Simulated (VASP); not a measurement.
CuO:

```xyz
2
Lattice="2.5526 0.0000 0.0000 0.0000 2.5526 0.0000 0.0000 0.0000 2.5526" Properties=species:S:1:pos:R:3 pbc="T T T"
Cu    0.0000    0.0000    0.0000
O     1.2763    1.2763    1.2763
```

Measurements of this composition are mostly on another form, of space group No. 15.

```yaml
Program: VASP 6.6.1
Task: relaxation of cell and atoms
Functional: r2SCAN
Potentials_or_basis: VASP PAW PBE potentials, release 64 (Cu, O)
Cutoff: 600 eV
k_mesh: 10 × 10 × 10
Occupations: gaussian, width 0.05 eV
Spin: no spin polarisation
```

At the start: pressure 12.5 GPa; volume 8.32 Å³/atom.

Task: Where does the relaxation end?

Result: Over 3 steps the energy falls by 17.3 meV/atom and the volume is 8.79 Å³/atom (+5.7 %); space group Pm-3m (No. 221, to 0.05 Å).

Step by step:
```
step  energy change (eV)  largest force (eV/Å)  pressure (GPa)  volume (Å³)
   1              0.0000                0.0000           12.50        16.63
   2             -0.0199                0.0000           -6.77        18.24
   3             -0.0347                0.0000           -0.03        17.57
```

Final structure:
```xyz
2
Lattice="2.5998 0.0000 0.0000 0.0000 2.5998 0.0000 0.0000 0.0000 2.5998" Properties=species:S:1:pos:R:3 pbc="T T T"
Cu    0.0000    0.0000    0.0000
O     1.2999    1.2999    1.2999
```

Caveat: the PAW data sets were made with another functional, which shifts forces and pressure a little; an odd number of electrons without spin polarisation forces a metal; a magnetic or distorted state may lie lower; the run has no spin polarisation.

Cost: the r2SCAN cell relaxation behind this (2 atoms in its input) took 2.1 min of wall time on one MPI rank of Intel Xeon Platinum 8259CL (Skylake/Cascade Lake). The command was `mpirun -np 1 vasp_std > vasp.out`. The host was shared, so the time is rough.
